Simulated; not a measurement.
**Calculated with an electronic-structure code: LaCdSn, relaxation**

Input:

```yaml
crystal:
  lattice:
    - [-0.00392322, 4.61249845, 0.00476434]
    - [4.61452815, -0.00392322, -0.0024783]
    - [2.3095401, 2.29614127, -7.8853143]
  atoms:
    - { symbol: La, position: [0.95395, 0.919975, 0.042175] }
    - { symbol: La, position: [0.744909, 0.281334, 0.478579] }
    - { symbol: Sn, position: [0.418386, 0.348535, 0.205431] }
    - { symbol: Sn, position: [0.146946, 0.672499, 0.676351] }
    - { symbol: Cd, position: [0.571548, 0.645642, 0.86227] }
    - { symbol: Cd, position: [0.332373, 0.789094, 0.339684] }
kpoints:
  mp_grid: { grid: [4, 4, 3], shift: [0.5, 0.5, 0.5] }
magnetization:
  spin_polarized: false
scf:
  occupations: { method: fermi_dirac }
  lower_state_search: "off"
hamiltonian:
  pseudopotentials: { kind: paw }
  xc: r2scan
basis:
  ecutwfc: 500
  fft_grid_basis: typed
relax:
  max_steps: 60
  cell: { p_target: 20.0 }
  f_tol: 0.03
output:
  forces: true
  stress: true
  eigenvalues: true
  populations: true
  elf: true
  write_potential: true
  volumetric_format: npy
  dos:
    e_range: [-12, 8]
    de: 0.05
    projected: { site_lists: { Cd: [Cd], La: [La], Sn: [Sn] } }
  write_density: true
  bader: false
checkpoint:
  read: saved_state
```

Run with:

```bash
dft run input.yaml --threads 2 --pin off --max-ram 3584MiB --backend cpu --events-out ev --progress --plain --runs-dir out
```

Origin of the cell: a known structure type with other elements, at an estimated volume, so it need not be a known compound.

The smearing width isn't typed, so it takes its default of 0.1 eV.

The saved state is a converged single point of the same cell.

Steps («new basis» is an SCF on plane waves selected anew at the same cell):

| step | ΔH (meV/atom) | max force component (eV/Å) | P (GPa) | volume (Å³) | SCF iterations | step was |
| --- | --- | --- | --- | --- | --- | --- |
| 1 | 0.0 | 2.587 | 6.82 | 167.86 | 7 | accepted |
| 2 | -349.2 | 0.937 | 15.43 | 150.34 | 8 | accepted |
| 3 | -446.8 | 0.223 | 19.18 | 143.61 | 10 | accepted |
| 4 | -454.2 | 0.084 | 20.16 | 142.69 | 9 | accepted |
| 5 | -454.9 | 0.025 | 20.07 | 142.70 | 8 | accepted |
| 6 | -455.0 | 0.029 | 19.98 | 142.68 | 10 | accepted |
| 7 | -455.1 | 0.003 | 19.99 | 142.70 | 8 | accepted |
| 8 | -454.2 | 0.003 | 19.98 | 142.70 | 7 | new basis |

Before:

Space group P1 (No. 1); the run's cell has a = 4.613 Å, b = 4.615 Å, c = 8.531 Å, α = 74.28°, β = 74.46°, γ = 90.10°. Shortest distances: Cd–Sn 2.51 Å, La–Sn 3.05 Å, Cd–La 3.09 Å.

After:

Space group Cm (No. 8); the run's cell has a = 4.259 Å, b = 4.238 Å, c = 8.489 Å, α = 74.65°, β = 75.49°, γ = 89.98°. Shortest distances: Cd–Sn 2.56 Å, Cd–La 3.12 Å, La–Sn 3.17 Å.

```yaml
crystal:
  lattice:
    - [0.00067, 4.25942, 0.00120]
    - [4.23770, 0.00069, -0.03576]
    - [2.17993, 2.12870, -7.92329]
  atoms:
    - { symbol: La, position: [0.98267, 0.99119, 0.02489] }
    - { symbol: La, position: [0.74056, 0.22312, 0.50893] }
    - { symbol: Sn, position: [0.40695, 0.40432, 0.17599] }
    - { symbol: Sn, position: [0.15188, 0.57179, 0.68669] }
    - { symbol: Cd, position: [0.57130, 0.65806, 0.84795] }
    - { symbol: Cd, position: [0.31476, 0.80859, 0.36005] }
```

- Enthalpy lowered by: 454.2 meV/atom
- Volume change: -14.99 %
- Final pressure: 19.98 GPa
- Relaxation steps listed: 8

Caveats: no spin-orbit coupling, though heavy elements are present; the k mesh is coarse if the cell is a metal.

The run took 3.1 min on 2 threads of Intel(R) Xeon(R) Platinum 8375C CPU @ 2.90GHz (Ice Lake) (shared host), peak memory 0.93 GiB, from a saved density.
